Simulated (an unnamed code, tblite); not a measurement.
Rb₂ICl: GFN2-xTB, run from Python

These are simulated results from tblite 0.8.0, not measurements. The cell was built from a prototype and was relaxed with r2SCAN in plane waves (unnamed code). It may be hypothetical. All runs are without spin polarisation.

The symmetry is R-3m (No. 166, trigonal); a = 4.929 Å, c = 24.405 Å in the conventional setting, 42.79 Å³ an atom. Cl is surrounded by 6 Rb at 3.37 Å; I is surrounded by 6 Rb at 3.64 Å; Rb is surrounded by 3 Cl at 3.37 Å and 3 I at 3.64 Å.

tblite solves periodic systems at the zone centre alone, so the script builds a cluster of 2×2×1 conventional cells (48 atoms), which folds in a coarse mesh of k points.

Input script:

```python
import json
from ase import Atoms
from ase.build import make_supercell
from ase.units import Bohr, GPa, Hartree
from tblite.interface import Calculator

atoms = Atoms(['Cl', 'I', 'Rb', 'Rb'],
              cell=[[2.464411, 1.422829, 8.135125], [-2.464411, 1.422829, 8.135125], [-0.0, -2.845657, 8.135125]],
              scaled_positions=[[1.0, -0.0, 0.0], [0.5, 0.5, 0.5], [0.259667, 0.259667, 0.259667], [0.740333, 0.740333, 0.740333]],
              pbc=True)
cluster = make_supercell(atoms, [[2, -2, 0], [0, 2, -2], [1, 1, 1]])
calc = Calculator('GFN2-xTB', cluster.numbers, cluster.positions / Bohr, lattice=cluster.cell[:] / Bohr, periodic=cluster.pbc)
calc.set('temperature', 0.02 / Hartree)
calc.set('max-iter', 150)
res = calc.singlepoint()
levels = res.get('orbital-energies') * Hartree
nv = round(res.get('orbital-occupations').sum() / 2)
cells = len(cluster) // len(atoms)
out = {'energy_per_cell': res.get('energy') * Hartree / cells, 'homo': levels[nv - 1], 'lumo': levels[nv],
       'stress': (-res.get('virial') * Hartree / cluster.get_volume() / GPa).tolist(), 'charges': res.get('charges')[:len(atoms)].tolist(), 'electrons': 2 * nv / cells}
json.dump(out, open('results.json', 'w'))
for key, value in out.items():
    print(key, value)
```

Command: `python run.py`.

The log:

```
------------------------------------------------------------
  cycle        total energy    energy error   density error
------------------------------------------------------------
      1     -104.9219132205  -1.0497685E+02   7.3279983E-01
      2     -107.0608180002  -2.1389048E+00   1.9459300E-01
      3     -107.8420079986  -7.8119000E-01   5.2632435E-01
      4     -107.3136201766   5.2838782E-01   5.0004672E-01
      5     -107.9106100507  -5.9698987E-01   2.4929744E-01
      6     -107.9217698402  -1.1159790E-02   1.3154527E-01
      7     -107.9140858372   7.6840030E-03   1.5007144E-01
      8     -107.9202456744  -6.1598372E-03   1.0518098E-01
      9     -107.9238452500  -3.5995756E-03   2.5890438E-02
     10     -107.9242064333  -3.6118333E-04   4.6253250E-03
     11     -107.9242112285  -4.7952004E-06   4.9838024E-03
     12     -107.9242193192  -8.0907399E-06   1.4225298E-03
     13     -107.9242201321  -8.1283095E-07   1.1065047E-04
     14     -107.9242201440  -1.1934873E-08   2.1182315E-05
     15     -107.9242201432   7.6025231E-10   4.7108545E-05
     16     -107.9242201439  -6.6002315E-10   2.0645275E-05
     17     -107.9242201441  -1.6959234E-10   5.4111212E-06
------------------------------------------------------------

energy_per_cell -244.73063464325332
homo -12.729907296304653
lumo -9.048826665563048
stress [[2.2435265237046216, -0.0007257807527876417, -8.85588164184188e-06], [-0.0007257807527876486, 2.2426930143648196, 3.55086424817385e-06], [-8.855881641954977e-06, 3.550864248182206e-06, 2.7002840887815864]]
charges [-0.5895680581339517, -0.35611378323809695, 0.4728441641945995, 0.4728431917772914]
electrons 16.0
```

The cycle table is in hartree for the whole cluster, and the lines after it are in eV (the energy for one cell). The printed stress is in GPa and positive in compression, and the pressure is its mean diagonal.

GFN2-xTB gives a gap of 3.68 eV. On the same cell, plane-wave PBE (unnamed code, 6×6×6 k points and the special points) gives a gap of 3.79 eV and r2SCAN a gap of 4.34 eV; on shared hosts these took about 11 and 24 core-seconds on the 4-atom cell. Spin-orbit coupling, left out in all these runs, can cut or reorder the gap by tenths of an eV, up to about 1 eV with Pb or Bi. xTB was fitted to molecules, so gaps, charges and pressures of solids can be far off, and the gap also depends on the size of the cluster.

The same script was run on cells scaled at fixed shape and fractional coordinates:

```tsv
volume (Å³/atom)	energy (meV/atom)	pressure (GPa, positive in compression)	gap (eV)
37.65	101.2	4.11	3.84
40.22	43.8	3.11	3.79
42.79	0.0	2.40	3.68
45.36	-33.9	1.83	3.53
47.92	-59.7	1.41	3.36
```

The minimum lies beyond the largest of these volumes.

xTB was fitted mostly to molecules, and a small cluster samples few k points, so gaps, pressures and kinks along a curve can be far from a solid's.

No spin-orbit coupling is included; it can move band edges with weight on the heavy atoms by tenths of an eV.
